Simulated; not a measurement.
Run this with the program through its Python package and show what comes out.

The script, `transition_zr3ag.py`:
```python
"""Enthalpies of two structures of Zr3Ag under pressure."""

import warnings

import dft as az
import numpy as np
import pandas as pd

SCF_TOL = 1e-07
ECUT = 520
K_SPACING = 0.33
OCCUPATIONS = "fermi_dirac"
SMEARING_WIDTH = 0.1


def cu3au(first, second, a):
    return (
        az.Lattice.cubic(a)
        .space_group(221)
        .atom(first, (0, 0, 0))
        .atom(second, (0, 0.5, 0.5))
    )


def reo3(a_site, b_site, a):
    return (
        az.Lattice.cubic(a)
        .space_group(221)
        .atom(a_site, (0, 0, 0))
        .atom(b_site, (0.5, 0, 0))
    )


def ground_state(name, crystal, pressure=0.0):
    calc = (
        crystal.calculation()
        .scf(tolerance=SCF_TOL)
        .functional(az.Functional.PBESOL)
        .basis(ECUT)
        .kpoints(spacing=K_SPACING)  # sampling of the Brillouin zone
        .occupations(OCCUPATIONS, width=SMEARING_WIDTH)  # smearing steadies the SCF of a metal
    )
    calc = calc.relax(force_tolerance=0.01, cell=True, pressure=pressure)
    return calc.run(threads=1, pin="off")


def volume_per_atom(outcome):
    return abs(np.linalg.det(outcome.lattice.cell_ang)) / len(outcome.lattice.sites)

warnings.simplefilter("ignore", az.DeckWarning)

phases = {}
phases["Cu3Au"] = cu3au("Ag", "Zr", 4.42)
phases["ReO3"] = reo3("Ag", "Zr", 4.82)

# H = E + PV, with 1 eV per cubic angstrom equal to 160.2 GPa
pressures = [0, 20, 40, 60]
enthalpy, volume = {name: [] for name in phases}, {name: [] for name in phases}
for p in pressures:
    for name, crystal in phases.items():
        o = ground_state(name, crystal, pressure=p)
        volume[name].append(volume_per_atom(o))
        enthalpy[name].append(o.report["energy_sigma0_ev"] / len(o.lattice.sites) + p * volume[name][-1] / 160.21766)
gap = np.array(enthalpy["ReO3"]) - np.array(enthalpy["Cu3Au"])
rows = [(p, va, vb, 1000 * d) for p, va, vb, d in zip(pressures, volume["Cu3Au"], volume["ReO3"], gap)]
print(pd.DataFrame(rows, columns=["P (GPa)", "V Cu3Au (A^3/atom)", "V ReO3 (A^3/atom)", "H(ReO3) - H(Cu3Au) (meV/atom)"]).round(4).to_string(index=False))
crossings = [p0 - g0 * (p1 - p0) / (g1 - g0) for p0, p1, g0, g1 in zip(pressures, pressures[1:], gap, gap[1:]) if g0 * g1 < 0]
print("crossing near", [round(float(p), 1) for p in crossings], "GPa") if crossings else print("no crossing in this range")
```

```console
$ python transition_zr3ag.py
 P (GPa)  V Cu3Au (A^3/atom)  V ReO3 (A^3/atom)  H(ReO3) - H(Cu3Au) (meV/atom)
       0             20.4678            34.4964                      1740.4916
      20             17.7865            27.9691                      3201.4330
      40             16.2171            24.8375                      4367.2035
      60             15.1127            22.7774                      5381.7216
no crossing in this range
```

Caveats:
- At a fixed pressure a relaxation lowers the enthalpy F + PV, while F alone can rise.
- For the metals among these phases the mesh is modest: differences between phases can be off by up to 40 meV an atom.
- The program warned that this SCF threshold is loose for forces or stresses.
- Only these two structures are compared, at zero temperature and with their symmetry kept; either may be hypothetical, and another phase may be lower than both. Differences under about 40 meV an atom lie within the error of mesh and functional.
- The cells are prototypes set up for this calculation and needn't exist.
- The script silences the warnings on its input, which a real study should read.
- Timing: 100 s on 1 thread of Arm Neoverse V2, on a shared host, peak memory 0.55 GiB.

(Lines on the test bed's own set-up are left out of the output.)
